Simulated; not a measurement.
Method: DFT PBE, scalar-relativistic, plane waves, PAW. All cells share a 420 eV cutoff and Γ-centred k meshes spaced about 0.3 Å⁻¹ or finer (0.25 for metals, 2π included). No spin polarisation in the final relaxations.

All energies are static (0 K, no zero-point motion). All come from trial cells, and lower structures may exist.

Task: Order these relaxed structures of Zn7O by energy, lowest first, with the energy over the lowest of them.
A.

```
Zn O
1.0
     2.92753    0.00000    0.00000
    -1.46376    2.53531    0.00000
     0.00000    0.00000   15.32023
Zn O
7 1
Direct
  0.66667 0.33333 0.91186
  0.33333 0.66667 0.08814
  0.00000 0.00000 0.22416
  0.33333 0.66667 0.36096
  0.00000 0.00000 0.77584
  0.66667 0.33333 0.63904
  0.00000 0.00000 0.50000
  0.00000 0.00000 0.00000
```

B.

```
Zn O
1.0
     2.99284    0.00000    0.00000
    -1.49642    2.59188    0.00000
     0.00000    0.00000   15.31837
Zn O
7 1
Cartesian
  0.0000 1.7279 11.2408
  1.4964 0.8640 13.2816
  0.0000 1.7279 7.1038
  0.0000 0.0000 9.1634
  0.0000 0.0000 15.2577
  0.0000 1.7279 2.8533
  0.0000 0.0000 5.0136
  0.0000 0.0000 1.8628
```

C.

```
Zn O
1.0
     4.55399    0.00000    0.00000
    -2.27699    3.94387    0.00000
     0.00000    0.00000    7.49125
Zn O
7 1
Direct
  0.65841 0.00000 0.20961
  0.00000 0.65841 0.20961
  0.34159 0.34159 0.20961
  0.65841 0.00000 0.79039
  0.00000 0.65841 0.79039
  0.34159 0.34159 0.79039
  0.00000 0.00000 0.50000
  0.00000 0.00000 0.00000
```

Result: B (0 meV/atom), A (22 meV/atom), C (146 meV/atom). Forms: B P3m1; A P-3m1; C P-62m. Counting Zn atoms around O (those within 1.25 times the shortest such distance or 1.15 times the sum of covalent radii): B has O 4; A has O 6; C has O 6.

Cells relaxed within their symmetry can be saddle points. Some types were kept out of the candidates beforehand, so the set may lack a known form.

Run times: 6 of the runs behind this (PBE cell relaxation; inputs of 8 atoms) took 57 s to 8.2 min of wall time each (median 1.9 min), on one thread of AMD EPYC (Zen 3). Launch command: `dft run input.yaml --threads 1 --pin off --max-ram 2560MiB --backend cpu --events-out ev --progress --plain --runs-dir out`. The hosts were shared, and the program was a development build.
